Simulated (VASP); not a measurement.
# Sr3Ti2O7 in VASP: work function with LDA

Aim: the work function of Sr3Ti2O7 with LDA.

All numbers are computed with VASP 6.6.1; they aren't measurements. Logs are shortened: lines on timing, memory, paths and dates and some standing lists are left out, and cuts for length are marked.

## 1. The slab as given

The cell holds a slab with vacuum, 12 atoms: a = 3.860 Å, b = 3.860 Å, c = 29.387 Å, α = 90.00°, β = 90.00°, γ = 90.00°.

The cell was built by a generator and needn't be a form met in nature.

## 2. Work function, LDA

Contents of INCAR:

```
PREC = Accurate ; ENCUT = 520
EDIFF = 1E-7 ; ISMEAR = 0
SIGMA = 0.05 ; LREAL = F
LASPH = T ; NELM = 100
ALGO = Normal ; ISIF = 2
LWAVE = F ; LCHARG = T
LDIPOL = T ; IDIPOL = 3
DIPOL = 0.5 0.5 0.500 ; GGA = CA
LVHAR = T ; LVACPOTAV = T
KPAR = 4
```

Contents of KPOINTS:

```
regular mesh
0
Gamma
  9 9 1
```

Contents of POSCAR:

```
Sr3Ti2O7                                
1.0
    3.8601100000      0.0000000000      0.0000000000
    0.0000000000      3.8601100000      0.0000000000
    0.0000000000      0.0000000000     29.3868899400
  Sr              O               Ti            
     3     7     2
Direct
     0.0000000000000000    0.0000000000000000    0.3750860413626730
     1.0000000000000000    1.0000000000000000    0.5000000000000000
     1.0000000000000000    0.0000000000000000    0.6249139586373268
     0.5000000000000000    0.5000000000000000    0.3679705367602296
     0.0000000000000000    0.5000000000000000    0.4340190762845488
     0.5000000000000000    1.0000000000000000    0.4340190762845488
     0.5000000000000000    0.5000000000000000    0.5000000000000000
     1.0000000000000000    0.5000000000000000    0.5659809237154511
     0.5000000000000000    0.0000000000000000    0.5659809237154511
     0.5000000000000000    0.5000000000000000    0.6320294632397701
     0.5000000000000000    0.5000000000000000    0.4327265930382594
     0.5000000000000000    0.5000000000000000    0.5672734069617407
```

Potentials or basis: VASP PAW LDA potentials, release 64 (Sr_sv, O, Ti_sv).

Run with:

```sh
> cat potpaw_LDA.64/Sr_sv/POTCAR potpaw_LDA.64/O/POTCAR potpaw_LDA.64/Ti_sv/POTCAR > POTCAR
> mpirun -np 4 vasp_std > vasp.out
```

OUTCAR:

```text
PREC = Accurate
   ENCUT = 520
   EDIFF = 1E-7
   ISMEAR = 0
   LREAL = F
   LASPH = T
   NELM = 100
   ISIF = 2
   GGA = CA

 ion  position               nearest neighbor table
   1  0.000  0.000  0.375-   5 2.59   6 2.59   5 2.59   6 2.59   4 2.74   4 2.74   4 2.74   4 2.74
                            11 3.21  11 3.21  11 3.21  11 3.21   2 3.67
   2  0.000  0.000  0.500-   7 2.73   7 2.73   7 2.73   7 2.73   9 2.74   5 2.74   6 2.74   8 2.74
                             6 2.74   5 2.74   9 2.74   8 2.74  12 3.37  11 3.37  11 3.37  11 3.37
   3  0.000  0.000  0.625-   8 2.59   9 2.59   8 2.59   9 2.59  10 2.74  10 2.74  10 2.74  10 2.74
                            12 3.21  12 3.21  12 3.21  12 3.21   2 3.67
   4  0.500  0.500  0.368-  11 1.90   1 2.74   1 2.74   1 2.74   1 2.74
   5  0.000  0.500  0.434-  11 1.93  11 1.93   1 2.59   1 2.59   2 2.74   2 2.74
   6  0.500  0.000  0.434-  11 1.93  11 1.93   1 2.59   1 2.59   2 2.74   2 2.74
   7  0.500  0.500  0.500-  11 1.98  12 1.98   2 2.73   2 2.73   2 2.73   2 2.73
   8  0.000  0.500  0.566-  12 1.93  12 1.93   3 2.59   3 2.59   2 2.74   2 2.74
   9  0.500  0.000  0.566-  12 1.93  12 1.93   3 2.59   3 2.59   2 2.74   2 2.74
  10  0.500  0.500  0.632-  12 1.90   3 2.74   3 2.74   3 2.74   3 2.74
  11  0.500  0.500  0.433-   4 1.90   5 1.93   6 1.93   6 1.93   5 1.93   7 1.98   1 3.21   1 3.21
                             1 3.21   1 3.21   2 3.37   2 3.37   2 3.37   2 3.37
  12  0.500  0.500  0.567-  10 1.90   9 1.93   8 1.93   9 1.93   8 1.93   7 1.98   3 3.21   3 3.21
                             3 3.21   3 3.21   2 3.37   2 3.37   2 3.37   2 3.37

  LATTYP: Found a simple tetragonal cell.
 ALAT       =     3.8601100000
 C/A-ratio  =     7.6129669724

  Lattice vectors:

 A1 = (   3.8601100000,   0.0000000000,   0.0000000000)
 A2 = (   0.0000000000,   3.8601100000,   0.0000000000)
 A3 = (   0.0000000000,   0.0000000000,  29.3868899400)

Analysis of symmetry for initial positions (statically):
=====================================================================
 Subroutine PRICEL returns:
 Original cell was already a primitive cell.

 Routine SETGRP: Setting up the symmetry group for a
 simple tetragonal supercell.

 Subroutine GETGRP returns: Found 16 space group operations
 (whereof 16 operations were pure point group operations)
 out of a pool of 16 trial point group operations.

The static configuration has the point symmetry D_4h.

Analysis of symmetry for dynamics (positions and initial velocities):
=====================================================================
 Subroutine PRICEL returns:
 Original cell was already a primitive cell.

 Routine SETGRP: Setting up the symmetry group for a
 simple tetragonal supercell.
[... 138 lines left out ...]
  Thomas-Fermi vector in A             =   2.118577
   LORBIT       =      0    0 simple, 1 ext, 2 COOP (PROOUT), +10 PAW based schemes
   GGA     = CA    functional components
   LHFCALC =     F    Hartree Fock is set to
   AEXX    =    0.0000 exact exchange contribution
   IVDW    =     0    specifies the selected vdW correction
   LEPSILON=     F    determine dielectric tensor
   LRPA    =     F    only Hartree local field effects (RPA)
 non-spin polarized calculation
 Gauss-broadening in eV      SIGMA  =   0.05
  energy-cutoff  :      520.00
  volume of cell :      437.88
 maximum number of plane-waves:     11830
 NGX is ok and might be reduce to    30
   NGX = 15   NGY = 15   NGZ =109

 dipolmoment           0.000000      0.000000      0.000000 electrons x Angstroem

 number of electron      96.0000042 magnetization

 dipolmoment           0.000000      0.000000     -0.000000 electrons x Angstroem

 Free energy of the ion-electron system (eV)
  ---------------------------------------------------
  ext. energy  EPLUGINS =         0.00000000
  ---------------------------------------------------
  free energy    TOTEN  =      -100.46700888 eV

  energy without entropy =     -100.46700888  energy(sigma->0) =     -100.46700888

 E-fermi :  -1.3408     XC(G=0):  -4.4020

 val. band max:       -1.6776862773   @ k =   0.4444   0.0000   0.0000
 cond. band min:       0.2448120725   @ k =   0.0000   0.0000   0.0000
 fundamental gap:      1.9224983498
 Fermi energy:        -1.3408027510

 k-point     1 :       0.0000    0.0000    0.0000
  band No.  band energies     occupation
      1     -56.9890      2.00000
      2     -56.9883      2.00000
      3     -34.5553      2.00000
      4     -34.5549      2.00000
      5     -33.9437      2.00000
      6     -33.7204      2.00000
[... 889 lines left out ...]
     56       4.3394      0.00000
     57       4.4197      0.00000

------------------------ aborting loop because EDIFF is reached ----------------------------------------

 vacuum level on the upper side and lower side of the slab       (xc-potential included)        -0.131        -0.131

  FORCE on cell =-STRESS in cart. coord.  units (eV):
  Direction    XX          YY          ZZ          XY          YZ          ZX
  --------------------------------------------------------------------------------------
  -------------------------------------------------------------------------------------
  Total       -3.1668548     -3.1668548     -0.2358434      0.0000000      0.0000000      0.0000000
  in kB      -11.5873931    -11.5873931     -0.8629413      0.0000000      0.0000000      0.0000000
  external PRESSURE =      -8.0125758 kB  Pullay stress =       0.0000000 kB

 VOLUME and BASIS-vectors are now :
 -----------------------------------------------------------------------------
  energy-cutoff  :      520.00
  volume of cell :      437.88
      direct lattice vectors                 reciprocal lattice vectors
     3.860110000  0.000000000  0.000000000     0.259059975  0.000000000  0.000000000
     0.000000000  3.860110000  0.000000000     0.000000000  0.259059975  0.000000000
     0.000000000  0.000000000 29.386889940     0.000000000  0.000000000  0.034028780

 POSITION                                       TOTAL-FORCE (eV/Angst)
 -----------------------------------------------------------------------------------
      0.00000      0.00000     11.02261        -0.000000     -0.000000      0.009193
      0.00000      0.00000     14.69344        -0.000000     -0.000000     -0.000000
      0.00000      0.00000     18.36428        -0.000000     -0.000000     -0.009193
      1.93006      1.93006     10.81351        -0.000000      0.000000      0.012353
      0.00000      1.93006     12.75447        -0.000000     -0.000000     -0.004211
      1.93006      0.00000     12.75447        -0.000000     -0.000000     -0.004211
      1.93006      1.93006     14.69344        -0.000000     -0.000000     -0.000000
      0.00000      1.93006     16.63242        -0.000000     -0.000000      0.004211
      1.93006      0.00000     16.63242         0.000000     -0.000000      0.004211
      1.93006      1.93006     18.57338         0.000000      0.000000     -0.012353
      1.93006      1.93006     12.71649        -0.000000      0.000000     -0.015237
      1.93006      1.93006     16.67040         0.000000      0.000000      0.015237
 -----------------------------------------------------------------------------------
    total drift:                                0.000000      0.000000      0.000000

  FREE ENERGIE OF THE ION-ELECTRON SYSTEM (eV)
  ---------------------------------------------------
  free  energy   TOTEN  =      -100.4670088800 eV

  energy  without entropy=     -100.4670088800  energy(sigma->0) =     -100.46700888

 vacuum level on the upper side and lower side of the slab         2.708         2.708
```

It took 2.9 min on 4 MPI ranks of AMD EPYC 9R14 (Zen 4), shared host; peak memory 0.56 GiB.

Results:

```
Free energy                            : -100.4670 eV
Largest force                          : 0.015 eV/Å
Band gap on the k mesh                 : 1.92 eV, indirect (least direct gap 2.10 eV)
Ionisation potential of the upper face : 4.39 eV
```

Forces in eV/Å, atoms in the order of the input:
```
Sr   0.000  0.000  0.009
Sr   0.000  0.000  0.000
Sr   0.000  0.000 -0.009
O    0.000  0.000  0.012
O    0.000  0.000 -0.004
O    0.000  0.000 -0.004
O    0.000  0.000  0.000
O    0.000  0.000  0.004
O    0.000  0.000  0.004
O    0.000  0.000 -0.012
Ti   0.000  0.000 -0.015
Ti   0.000  0.000  0.015
```

Levels at points of the mesh, in eV from the valence-band top:
```
           k point  band 46  band 47  band 48  band 49  band 50  band 51
(0.00, 0.00, 0.00)    -0.32    -0.18    -0.18     1.92     2.00     2.80
```
